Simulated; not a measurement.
Input

```yaml
crystal:
  lattice:
    - [2.3484326893, 0.0, 0.0]
    - [0.0, 2.3484326893, 0.0]
    - [0.0, 0.0, 2.3484326893]
  atoms:
    - { symbol: Cr, position: [0.0, 0.0, 0.0] }
hamiltonian:
  xc: pbesol
  pseudopotentials:
    kind: paw
    paw:
      Cr: "pseudopotentials/Cr.paw"
basis:
  ecutwfc: 420
  fft_grid_basis: typed
kpoints:
  mp_grid: { grid: [13, 13, 13], shift: [0, 0, 0] }
magnetization:
  spin_polarized: false
scf:
  occupations: { method: fermi_dirac, width: 0.1 }
relax:
  max_steps: 60
  f_tol: 0.01
  cell: {}
output:
  write_density: true
  write_potential: true
  elf: true
  volumetric_format: npy
```

Output

```
Warning: the record states the generating functional pbe (its physics header spells it `PBE`), which answers neither for hamiltonian.xc's functional nor for the pbesol family's — results may be inconsistent (PPs are generated against a specific XC)
Engine: dft, x86_64-unknown-linux-gnu
Pseudopotentials: kind: paw
Pseudopotential: Cr, paw, valence charge 14, recommended cutoff 420 eV (normal) 
Functional definition: PBEsol
  exchange = pbesol_x
  correlation = pbesol_c
Crystal: 1 atoms, lattice volume = 12.952 Å³
Basis set: ecut = 420 eV, 251 PW (Γ), exchange–correlation on 32×32×32 points (8 copies of the dense FFT grid, shifted against one another)
Bands: 11, of which v1, the nominal top of the filled ones, is band 7 counted from 1 (6 counted from 0)
Symmetry: 48 space group operations
Space group: Pm-3m (ITA 221), of the structure as read, at distance tolerance 2.3e-5 Å
k-points: 84 of 2197
Non-local potential: Cr, projectors of the file, l = 0: 3, l = 1: 2, l = 2: 3, l = 3: 1
PAW form: soft (Blöchl's): semilocal exchange-correlation on the pseudo side does not see the compensation charge
PAW frozen core: Cr, regenerated for the run's functional, and the local potential with it (the file was generated under x = pbe(κ = 0.804, μ = 0.2195149727645171), c = pbe(β = 0.06672455060314922))
PAW one-centre angular grid: Cr, 590 points (default); XC on 64 Gauss nodes
Initial density: superposition of atomic densities (neutral atoms: chi_scale 0, normalization atom), corrected by the library's trained network
Initial wavefunctions: pseudopotential atomic-orbital guess
Functional: x = pbesol(κ = 0.804, μ = 0.12345679012345678), c = pbesol(β = 0.046)
SCF iter   1: F=—  HF=-3348.138361 eV  |F-HF|=—  |Δ(HF+E_count)|=         —  Δρ=1.54e-2  dr2=2.31e-2  ethr=1.77e-3  ⟨swp⟩=3.7  Hψ=4457  notcnv=0
SCF iter   2: F=—  HF=-3348.132220 eV  |F-HF|=—  |Δ(HF+E_count)|=   6.14e-3  Δρ=2.12e-3  dr2=3.08e-4  ethr=1.65e-4  ⟨swp⟩=3.0  Hψ=2260  notcnv=0
SCF iter   3: F=—  HF=-3348.132059 eV  |F-HF|=—  |Δ(HF+E_count)|=   1.61e-4  Δρ=9.60e-4  dr2=3.38e-5  ethr=2.20e-6  ⟨swp⟩=2.1  Hψ=1181  notcnv=0
SCF iter   4: F=—  HF=-3348.132102 eV  |F-HF|=—  |Δ(HF+E_count)|=   4.27e-5  Δρ=2.42e-4  dr2=4.23e-6  ethr=2.42e-7  ⟨swp⟩=2.0  Hψ=1476  notcnv=0
iter 5 did not close the SCF: its close was put off for the readings that it lacked (scf_convergence_deferred on its scf_iter line)
SCF iter   5: F=-3348.132105 eV  HF=-3348.132105 eV  |F-HF|=2.71e-9  |Δ(HF+E_count)|=   2.92e-6  Δρ=8.09e-6  dr2=3.06e-9  ethr=3.02e-8  ⟨swp⟩=2.1  Hψ=1181  notcnv=0
SCF iter   6: F=-3348.132105 eV  HF=-3348.132105 eV  |F-HF|=6.17e-10  |Δ(HF+E_count)|=   1.69e-9  Δρ=3.14e-6  dr2=9.26e-10  ethr=2.19e-11  ⟨swp⟩=3.9  Hψ=4218  notcnv=0
SCF 1 converged in 6 iterations: F = -3348.132105 eV  dr2 = 9.26e-10
relax step   1: F+E_penalty+E_count = -3348.13210492 eV  Δ(F+E_penalty+E_count) = +0.000e0 eV  max|allowed force component| = 0.000e0 eV/Å  Δτ_max = 0.0000 Å  P = -10.007 GPa  Ω = 12.952 Å³  (6 SCF iters, dr2 threshold 1.00e-7 eV, accepted)
...
Initial wavefunctions: pseudopotential atomic-orbital guess (no wavefunctions were taken with the density)
iter 1 solved again at ethr=7.78e-10 eV; its pass at ethr=3.10e-3 eV (dr2=1.09e-7 eV) is discarded
SCF iter   1: F=—  HF=-3348.154175 eV  |F-HF|=—  |Δ(HF+E_count)|=         —  Δρ=5.46e-5  dr2=6.11e-8  ethr=7.78e-10  ⟨swp⟩=3.0  Hψ=7275  notcnv=0
SCF iter   2: F=—  HF=-3348.154201 eV  |F-HF|=—  |Δ(HF+E_count)|=   2.67e-5  Δρ=3.09e-5  dr2=2.44e-8  ethr=4.36e-10  ⟨swp⟩=2.3  Hψ=1399  notcnv=0
SCF iter   3: F=—  HF=-3348.154201 eV  |F-HF|=—  |Δ(HF+E_count)|=   7.51e-8  Δρ=2.33e-5  dr2=4.97e-8  ethr=1.74e-10  ⟨swp⟩=2.0  Hψ=1477  notcnv=0
SCF iter   4: F=—  HF=-3348.154201 eV  |F-HF|=—  |Δ(HF+E_count)|=   1.68e-8  Δρ=1.60e-6  dr2=2.16e-10  ethr=1.74e-10  ⟨swp⟩=2.1  Hψ=1451  notcnv=0
SCF iter   5: F=-3348.154201 eV  HF=-3348.154201 eV  |F-HF|=4.55e-13  |Δ(HF+E_count)|=  3.91e-11  Δρ=1.07e-7  dr2=1.43e-13  ethr=1.00e-12  ⟨swp⟩=3.4  Hψ=3683  notcnv=0
SCF 5 converged in 5 iterations: F = -3348.154201 eV  dr2 = 1.43e-13
relax step   5: F+E_penalty+E_count = -3348.15420145 eV  Δ(F+E_penalty+E_count) = +2.314e-4 eV  max|allowed force component| = 0.000e0 eV/Å  Δτ_max = 0.0000 Å  P = -0.022 GPa  Ω = 12.278 Å³  stress off target by 2.20e-2 GPa  SCF on the basis re-selected at this cell (its energy is not comparable with the rows above)  (5 SCF iters)
basis re-selected at this cell: Δ(F+E_penalty+E_count) = +2.314e-4 eV, ΔP = -0.010 GPa vs the last step (what re-selecting the basis moved, of the pressure what is left beyond the Pulay correction that the steps carried, after the strain that the cell walked since its last selection, with what the two solves' SCF thresholds leave and, on support functions, any second-order correction that the steps lacked; it is no measure of the basis error at this ecutwfc). This SCF's stress stands 2.20e-2 GPa from its target on what of the cell is left free (relax.cell.stress_tol is 5.00e-2 GPa) and its largest allowed force component is 0.00e0 eV/Å (relax.f_tol is 1.00e-2 eV/Å): within both
SCF converged after 5 iterations
Free energy (F): -3348.154201 eV
Harris-Foulkes:  -3348.154201 eV  (|F-HF|=4.55e-13)
Internal energy: -3348.120125 eV  (E = F + TS)
E sigma→0 (E₀):  -3348.137163 eV
Entropy (-TS):   -0.034077 eV (-34.077 meV/atom)
Fermi energy:    18.017231 eV
--- Per-component energies (eV) ---
  E_band       = -160.925238
  E_kinetic    = 345.703688
  E_local      = -1297.857962  (includes V_loc(G=0)·N_el)
  E_nonlocal   = 83.365877
  E_hartree    = 564.464613
  E_xc         = -138.729549
  E_vxc        = -177.762132  (∫ρ·V_xc dr)
  E_paw        = -1169.663146  (= ΣΔE_a)
  E_vpaw       = -243.304253  (= ΣTr[D̂ρ^β])
  E_aug_tail   = 0.000318  (compensation charges beyond the density's cutoff)
  E_ewald      = -1735.563963
  E_core_change = 0.160000  (= ΣΔE_core)
  E_smearing   = -0.034077  (= −TS)
  E_closure    = -0.000000  (closes the sum)
  Σ components = -3348.154201   (vs F -3348.154201, Δ=0.00e0)
--- Forces (eV/Å), atoms counted from 1 ---
  atom   1  Cr    -0.00000000     0.00000000    -0.00000000
  max |Σ_I F_I| component: 1.85e-32 eV/Å
--- Stress (GPa, compression-positive) ---
       -0.022017       0.000000       0.000000
        0.000000      -0.022017       0.000000
        0.000000       0.000000      -0.022017
  P = ⅓ Tr σ = -0.0220 GPa (-0.220 kbar)
--- Band table (eV; the first three rows and the last of 84) ---
  k-point 0: bands = ["-53.4989", "-24.2814", "-24.2814", "-24.2814", "10.4688", "14.6593", "14.6593", "20.6198", "20.6198", "20.6198", "38.0361"]
  k-point 1: bands = ["-53.4880", "-24.3522", "-24.2753", "-24.2753", "10.6641", "14.7026", "14.8065", "20.4799", "20.4799", "20.6306", "36.3869"]
  k-point 2: bands = ["-53.4576", "-24.5463", "-24.2586", "-24.2586", "11.2202", "14.8245", "15.2271", "20.1078", "20.1078", "20.6606", "33.5943"]
  k-point 83: bands = ["-52.9525", "-25.1160", "-25.1135", "-25.1135", "14.8441", "14.9487", "14.9487", "21.9638", "21.9638", "29.3193", "31.6221"]
--- Relaxed structure (4 steps of the walk, 4 accepted, 1 SCFs on fresh bases) ---
  F+E_penalty+E_count = -3348.15420145 eV   max|allowed force component| = 0.000e0 eV/Å   (the final SCF, on the basis selected at the relaxed cell)
  cell:  # Å, volume = 12.2780 Å³
    - [2.3069709391459776, 4.172848212839011e-34, 0.0]
    - [4.172848212839011e-34, 2.3069709391459776, 0.0]
    - [6.419766481290786e-35, 0.0, 2.3069709391459776]
  atoms:
    - { symbol: Cr, position: [0.0, 0.0, 0.0] }
```

Command:

```sh
dft run input.yaml --threads 2 --pin off --max-ram 5120MiB --backend cpu --events-out ev --progress --plain --runs-dir out
```

On 2 threads of Intel(R) Xeon(R) Platinum 8559C (Emerald Rapids) (shared host) this took about 2.5 s of wall time and 4.4 s of CPU time.
